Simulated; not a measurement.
# All-electron DFT: Ni

Cell: elemental Ni in a rock-salt lattice with a pair of atoms on one site, strained and with atoms displaced, expanded.

PBE on LAPW, all electrons: scalar relativity, no spin–orbit coupling, point nucleus. Brillouin zone: 2×2×2 (half-step shift), Fermi–Dirac smearing of 0.15 eV; a denser mesh would shift the values. For a metal, stress, forces and moments on so few k-points can be far from the converged ones. On this fcc-type cell the shift lowers the mesh's symmetry. Spin-restricted. With Ni in the cell, a run with spin could end lower. Labels count atoms in the order given.

Extended XYZ with forces in eV/Å (energy in eV, pressure in GPa):

```xyz
3
Lattice="-3.0104 0.0927 2.9927 -0.0070 2.9615 3.0784 -3.0504 2.9158 0.0527" Properties=species:S:1:pos:R:3:forces:R:3 pbc="T T T" free_energy=-124145.9767 pressure=-8.16
Ni   -3.5811    4.5889    3.1075    0.5082   -0.8732    1.7618
Ni   -5.8569    6.7523    5.5119    0.5788    1.2611    0.1997
Ni   -7.0819    8.3383    7.1892   -1.0870   -0.3879   -1.9614
```

Stress tensor (GPa, compression positive):
```
-13.83   3.01   2.30
  3.01  -5.51  -3.88
  2.30  -3.88  -5.14
```

Question: The same cell and mesh under r2SCAN by all-electron PAW datasets generated for the cell without frozen cores, scalar-relativistic, point nucleus: what changes?

Answer: Relative to PBE, the pressure drops by 4.27 GPa to -12.43 GPa, and the forces move by 0.190 eV/Å (r.m.s. over the atoms).

Forces in eV/Å:
```
Ni1   0.466 -0.788  1.607
Ni2   0.510  1.123  0.166
Ni3  -0.976 -0.336 -1.773
```

Question: Repeat with LDA (PW92) by all-electron full-potential LAPW, scalar-relativistic, point nucleus.

Answer: Compared with PBE, the pressure goes down by 8.11 GPa to -16.27 GPa, and the forces move by 0.341 eV/Å (r.m.s. over the atoms).

```tsv
atom	Fx (eV/Å)	Fy (eV/Å)	Fz (eV/Å)
Ni1	0.387	-0.767	1.491
Ni2	0.513	1.012	0.123
Ni3	-0.900	-0.245	-1.614
```
